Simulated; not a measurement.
input.yaml

```yaml
crystal:
  lattice:
    - [0.0, 2.4797380452, 2.4797380452]
    - [2.4797380452, 0.0, 2.4797380452]
    - [2.4797380452, 2.4797380452, 0.0]
  atoms:
    - { symbol: Co, position: [0.125, 0.125, 0.125] }
    - { symbol: Co, position: [0.875, 0.875, 0.875] }
hamiltonian:
  xc: revpbe
  pseudopotentials:
    kind: paw
    paw:
      Co: "pseudopotentials/Co.paw"
basis:
  ecutwfc: 420
  fft_grid_basis: typed
kpoints:
  mp_grid: { grid: [18, 18, 18], shift: [0, 0, 0] }
magnetization:
  spin_polarized: false
scf:
  occupations: { method: fermi_dirac, width: 0.1 }
output:
  write_density: true
  write_potential: true
  elf: true
  volumetric_format: npy
```

Output

```
Engine: dft, x86_64-unknown-linux-gnu
Pseudopotentials: kind: paw
Pseudopotential: Co, paw, valence charge 17, recommended cutoff 420 eV (normal) 
Functional definition: revPBE
  parameter kappa = 1.245
  parameter beta = 0.06672455060314922
  exchange = pbe_x(kappa = kappa, mu = beta*pi^2/3)
  correlation = pbe_c(beta = beta)
Crystal: 2 atoms, lattice volume = 30.496 Å³
Basis set: ecut = 420 eV, 609 PW (Γ)
Bands: 21, of which v1, the nominal top of the filled ones, is band 17 counted from 1 (16 counted from 0)
Symmetry: 48 space group operations
Space group: Fd-3m (ITA 227), of the structure as read, at distance tolerance 3.1e-5 Å
k-points: 195 of 5832
Non-local potential: Co, projectors of the file, l = 0: 3, l = 1: 2, l = 2: 3, l = 3: 1
PAW form: soft (Blöchl's): semilocal exchange-correlation on the pseudo side does not see the compensation charge
PAW frozen core: Co, regenerated for the run's functional, and the local potential with it (the file was generated under x = pbe(κ = 0.804, μ = 0.2195149727645171), c = pbe(β = 0.06672455060314922))
PAW one-centre angular grid: Co, 590 points (default); XC on 64 Gauss nodes
Initial density: superposition of atomic densities (neutral atoms: chi_scale 0, normalization atom), corrected by the library's trained network
Initial wavefunctions: pseudopotential atomic-orbital guess
Functional: x = revpbe(κ = 1.245, μ = 0.2195149727645171), c = pbe(β = 0.06672455060314922)
SCF iter   1: F=—  HF=-10256.640725 eV  |F-HF|=—  |Δ(HF+E_count)|=         —  Δρ=1.78e-2  dr2=5.77e-2  ethr=1.77e-3  ⟨swp⟩=5.6  Hψ=15719  notcnv=0
SCF iter   2: F=—  HF=-10256.633952 eV  |F-HF|=—  |Δ(HF+E_count)|=   6.77e-3  Δρ=4.28e-3  dr2=4.15e-3  ethr=1.70e-4  ⟨swp⟩=2.9  Hψ=7666  notcnv=0
SCF iter   3: F=—  HF=-10256.633595 eV  |F-HF|=—  |Δ(HF+E_count)|=   3.57e-4  Δρ=1.73e-3  dr2=7.71e-4  ethr=1.22e-5  ⟨swp⟩=1.1  Hψ=4111  notcnv=0
SCF iter   4: F=—  HF=-10256.633609 eV  |F-HF|=—  |Δ(HF+E_count)|=   1.41e-5  Δρ=3.64e-4  dr2=1.58e-5  ethr=2.27e-6  ⟨swp⟩=2.0  Hψ=5695  notcnv=0
SCF iter   5: F=—  HF=-10256.633628 eV  |F-HF|=—  |Δ(HF+E_count)|=   1.92e-5  Δρ=7.54e-5  dr2=1.65e-6  ethr=4.64e-8  ⟨swp⟩=2.0  Hψ=7459  notcnv=0
SCF iter   6: F=—  HF=-10256.633628 eV  |F-HF|=—  |Δ(HF+E_count)|=   5.16e-7  Δρ=2.52e-5  dr2=1.92e-7  ethr=4.84e-9  ⟨swp⟩=2.0  Hψ=5202  notcnv=0
SCF iter   7: F=-10256.633628 eV  HF=-10256.633628 eV  |F-HF|=3.84e-9  |Δ(HF+E_count)|=   7.12e-9  Δρ=5.01e-6  dr2=6.23e-9  ethr=2.94e-10  ⟨swp⟩=2.1  Hψ=8319  notcnv=0
SCF 1 converged in 7 iterations: F = -10256.633628 eV  dr2 = 6.23e-9
SCF converged after 7 iterations
Free energy (F): -10256.633628 eV
Harris-Foulkes:  -10256.633628 eV  (|F-HF|=3.84e-9)
Internal energy: -10256.487614 eV  (E = F + TS)
E sigma→0 (E₀):  -10256.560621 eV
Entropy (-TS):   -0.146015 eV (-73.007 meV/atom)
Fermi energy:    12.135134 eV
--- Per-component energies (eV) ---
  E_band       = -710.621720
  E_kinetic    = 911.110652
  E_local      = -7263.207933  (includes V_loc(G=0)·N_el)
  E_nonlocal   = 912.335976
  E_hartree    = 3062.840374
  E_xc         = -316.156952
  E_vxc        = -407.271258  (∫ρ·V_xc dr)
  E_paw        = -3043.280514  (= ΣΔE_a)
  E_vpaw       = -989.270224  (= ΣTr[D̂ρ^β])
  E_aug_tail   = 0.000185  (compensation charges beyond the density's cutoff)
  E_ewald      = -4520.063494
  E_core_change = -0.065908  (= ΣΔE_core)
  E_smearing   = -0.146015  (= −TS)
  E_closure    = 0.000000  (closes the sum)
  Σ components = -10256.633628   (vs F -10256.633628, Δ=0.00e0)
--- Band table (eV; the first three rows and the last of 195) ---
  k-point 0: bands = ["-83.1819", "-82.9596", "-46.5091", "-46.5091", "-46.5091", "-46.1364", "-46.1364", "-46.1364", "5.3193", "9.2091", "9.2091", "9.3485", "9.3485", "9.3485", "11.1303", "11.1303", "11.1303", "12.4163", "12.4163", "25.0932", "25.0932"]
  k-point 1: bands = ["-83.1806", "-82.9608", "-46.5104", "-46.5104", "-46.5088", "-46.1370", "-46.1351", "-46.1351", "5.3793", "9.1589", "9.1589", "9.3514", "9.4131", "9.4131", "11.1039", "11.1262", "11.1262", "12.4164", "12.4164", "23.6320", "24.5432"]
  k-point 2: bands = ["-83.1768", "-82.9643", "-46.5141", "-46.5141", "-46.5078", "-46.1387", "-46.1315", "-46.1315", "5.5579", "9.0916", "9.0916", "9.3614", "9.5192", "9.5192", "11.0269", "11.1187", "11.1187", "12.4154", "12.4154", "21.9322", "23.9204"]
  k-point 194: bands = ["-83.0700", "-83.0700", "-46.5884", "-46.5884", "-46.3262", "-46.3262", "-46.0603", "-46.0603", "8.5788", "8.5788", "9.6534", "9.6534", "10.1977", "10.1977", "10.6002", "10.6002", "12.5974", "12.5974", "14.4005", "14.4005", "15.2294"]
```

Run time: the run behind this (2 atoms in its input) took 1.7 s on 2 threads of Intel Xeon 6975P-C (Granite Rapids). The host was shared with other jobs. The program was a development build.
